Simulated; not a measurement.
**Structures of WS3: which is lowest?**

Plane-wave DFT with scalar-relativistic PAW potentials, cutoff 420 eV, Γ-centred meshes chosen by cell and gap, Gaussian smearing with energies taken to zero width. Every cell was relaxed (cell and atoms) in a run of its own, within the symmetry of its start. Functional: PBE.

Relaxed structures (starts from databases or built by putting these elements on another compound's sites):
A. Pm-3n, 8 atoms in the computed cell, a = 4.921 Å; sites (symmetry × multiplicity) W m-3. × 2, S -4m.2 × 6; start: built
B. P6_3/mmc, 8 atoms in the computed cell, a = 4.348 Å, c = 7.700 Å; sites (symmetry × multiplicity) W -6m2 × 2, S -6m2 × 2 + 3m. × 4; start: built
C. Pm-3m, 4 atoms in the computed cell, a = 4.682 Å; sites (symmetry × multiplicity) W m-3m × 1, S 4/mm.m × 3; start: built

Problem. Rank them by energy. Could pressure change the order?

Solution.
| structure | group | E − E(lowest) (meV/atom) | V (Å³/atom) | gap on mesh (eV) |
| --- | --- | --- | --- | --- |
| C | Pm-3m | 0.0 | 25.66 | 0.00 |
| B | P6_3/mmc | 313 | 15.76 | 0.00 |
| A | Pm-3n | 573 | 14.89 | 0.00 |

C is lowest, 313 meV/atom under B. B is denser by 9.91 Å³/atom, so pressure favours it: ΔE/ΔV, with ΔE in eV and 1 eV/Å³ = 160.2 GPa, gives about 5 GPa for equal enthalpy if both cells were rigid, a rough figure since the two compress differently. Other structures may lie lower than all of these, and vibrations aren't counted.

Spin-orbit coupling is left out, which matters for the bands of heavy elements.

Time and hardware: 3 timed runs behind this (PBE cell relaxation; inputs of 4 to 8 atoms) took 18 s to 2 min of wall time each, on 1 to 2 threads of Arm Neoverse V2 or Intel Xeon Platinum 8488C (Sapphire Rapids). Launch command of the longest: `dft run input.yaml --threads 1 --pin off --max-ram 2560MiB --backend cpu --events-out ev --progress --plain --runs-dir out`. The hosts were shared, and the program was a development build.
